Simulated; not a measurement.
## GaIr: reading a single point

```
CELL_PARAMETERS angstrom
5.02597 0.00000 0.00000
0.51479 5.35612 0.00000
1.07182 2.00337 5.11524
ATOMIC_POSITIONS crystal
Ir 0.23600 0.14840 0.07720
Ir 0.76400 0.85160 0.92280
Ir 0.67380 0.30140 0.34940
Ir 0.32620 0.69860 0.65060
Ga 0.13540 0.24400 0.56830
Ga 0.86460 0.75600 0.43170
Ga 0.20980 0.60860 0.19510
Ga 0.79020 0.39140 0.80490
```

Single point with r2SCAN, with U_eff = 1.18 eV on Ir d (all-electron-ortho-atomic projectors), no spin polarisation. Cutoff 500 eV, PAW datasets, 4×4×4 Γ-centred k mesh, methfessel-paxton filling (width 0.0533 eV).

Q: Where is the largest force?

A: The largest is on Ga7 (and as large on other atoms): 5.74 eV/Å, components (2.59, -0.21, -5.11). It makes 142° with the line to a nearest neighbour, Ga6 at 2.24 Å, pointing away from it.

Q: What does the stress say?

A: The pressure is -21.0 GPa (compression positive), so with the atoms held at these fractions the cell would first shrink; the forces are large, so a full relaxation may end otherwise. The principal stresses -35.1, -17.1, -10.7 GPa differ, so its shape would change too.

Q: What do density and ELF say about some of the short contacts?

A: Ga–Ga at 2.24 Å: least valence density 0.47 e/Å³ and ELF 0.38 there. Ir–Ga at 2.74 Å: least valence density 0.31 e/Å³ and ELF 0.37 there. Ir–Ir at 3.04 Å: least valence density 0.27 e/Å³ and ELF 0.37 there. These are pseudo-fields; inside the PAW spheres they differ from the all-electron ones.

Q: What happens at the Fermi level?

A: It is a metal, with about 5.5 states/eV a cell as the mean within 0.25 eV of the Fermi level, mostly Ir d (81 %) and Ga p (12 %).

Q: Give the Bader charges.

A: Bader charges in e: Ga +0.48 to +0.53, Ir -0.53 to -0.48. In the mean Ga gives up most and Ir takes most.

Origin: a known structure type with other elements, at an estimated volume, so it need not be a known compound. Caveats: the k mesh is coarse if the cell is a metal; a Hubbard term without moments, so a magnetic state may lie lower; atoms or cell far from equilibrium.

Time and hardware: the run behind this (8 atoms in its input) took 3.1 min of wall time on one thread (processor not recorded). The program was a development build.
